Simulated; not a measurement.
**Notes on Rb$_{2}$SnBr$_{6}$**

```yaml
crystal:
  lattice:
    - [0.00000, 5.23143, 5.23143]
    - [5.23143, 0.00000, 5.23143]
    - [5.23143, 5.23143, 0.00000]
  atoms:
    - { symbol: Rb, position: [0.25000, 0.25000, 0.25000] }
    - { symbol: Rb, position: [0.75000, 0.75000, 0.75000] }
    - { symbol: Sn, position: [0.00000, 0.00000, 0.00000] }
    - { symbol: Br, position: [0.76000, 0.24000, 0.24000] }
    - { symbol: Br, position: [0.24000, 0.76000, 0.24000] }
    - { symbol: Br, position: [0.24000, 0.76000, 0.76000] }
    - { symbol: Br, position: [0.76000, 0.24000, 0.76000] }
    - { symbol: Br, position: [0.24000, 0.24000, 0.76000] }
    - { symbol: Br, position: [0.76000, 0.76000, 0.24000] }
```

Level: PBE, no spin polarisation; 420 eV; 4×4×4 Γ-centred mesh; gaussian occupations (width 0.0454 eV); the program, fixed geometry.

**Question.** Where is the largest force?

**Answer.** The largest is on Br7 (and as large on other atoms): 1.40 eV/Å, components (0.00, -1.40, 0.00). It makes 180° with the line to a nearest neighbour, Sn3 at 2.51 Å, pointing away from it.

**Question.** Is it stable against the elements?

**Answer.** -1.14 eV an atom against the elements' usual phases (free molecules for gases, crystals otherwise, with no correction for O₂ or N₂), so it is bound against them; other compounds may still compete. Relaxing would lower it.

**Question.** What is the band gap?

**Answer.** The gap is 1.87 eV, direct at the points sampled.

**Question.** Describe some of the short contacts.

**Answer.** Sn–Br at 2.51 Å: least valence density 0.51 e/Å³ and ELF 0.44 there. Rb–Br at 3.70 Å: least valence density 0.04 e/Å³ and ELF 0.02 there, a closed-shell (ionic or weak) contact. These are pseudo-fields; inside the PAW spheres they differ from the all-electron ones.

Origin: a known structure type with other elements, at an estimated volume, so it need not be a known compound. Caveats: no spin-orbit coupling, which can shift this gap by tenths of an eV.

Cost: the run behind this (9 atoms in its input) needed 88 s of wall time on one thread (processor not recorded). The program was a development build.
